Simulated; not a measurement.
## How far is this InGaN2 from the hull?

Level of theory: DFT PBE, scalar-relativistic, plane waves, PAW. Settings: cutoff 420 eV, Γ-centred meshes spaced at most about 0.3 Å⁻¹ (2π included), Gaussian smearing. No spin polarisation.

Energies over the elements count from the elements' standard structures at the same level (N₂ as a molecule), with no fitted energy shifts.

Temperature and zero-point effects are left out.

The competitors are the elements and 7 reference phases of this chemical system (from databases or known types: GaN, In3Ga, In3GaN4, InGa, InGa3N, InGa3N4, InN), relaxed at the same level; other known phases may be missing.

The candidate was reached from: In and Ga ordered on zinc blende sites.

```cif
data_structure
_symmetry_space_group_name_H-M 'P-4m2'
_symmetry_Int_Tables_number 115
_cell_length_a 3.3770
_cell_length_b 3.3770
_cell_length_c 4.8390
_cell_angle_alpha 90.000
_cell_angle_beta 90.000
_cell_angle_gamma 90.000
_cell_volume 55.18
loop_
_atom_site_label
_atom_site_type_symbol
_atom_site_symmetry_multiplicity
_atom_site_Wyckoff_symbol
_atom_site_fract_x
_atom_site_fract_y
_atom_site_fract_z
_atom_site_occupancy
In1 In 1 a 0.00000 0.00000 0.00000 1
Ga1 Ga 1 c 0.50000 0.50000 0.50000 1
N1 N 2 g 0.50000 0.00000 0.27940 1
```

The lowest competing mixture at this composition:

| phase | space group | source | share of atoms | ΔE_f (eV/atom) |
| --- | --- | --- | --- | --- |
| In | - | element | 0.2500 | -0.0017 |
| N₂ gas | - | element | 0.2500 | 0.000 |
| GaN | P6_3mc (No. 186) | Materials Project | 0.5000 | -0.443 |

The lowest database cell of In (-0.0017) lies slightly below the reference, hence the non-zero entry.

Task: What are the hull's energy here, the candidate's formation energy and its margin?

Result: The hull lies at -0.222 eV/atom, the weighted sum of the last column. The candidate has -0.107 eV/atom, which is 115 meV/atom above it. The candidate matches no cell in the subsets of the Crystallography Open Database and the Materials Project at hand. At finite temperature the entropy of the gas favours decomposition further.
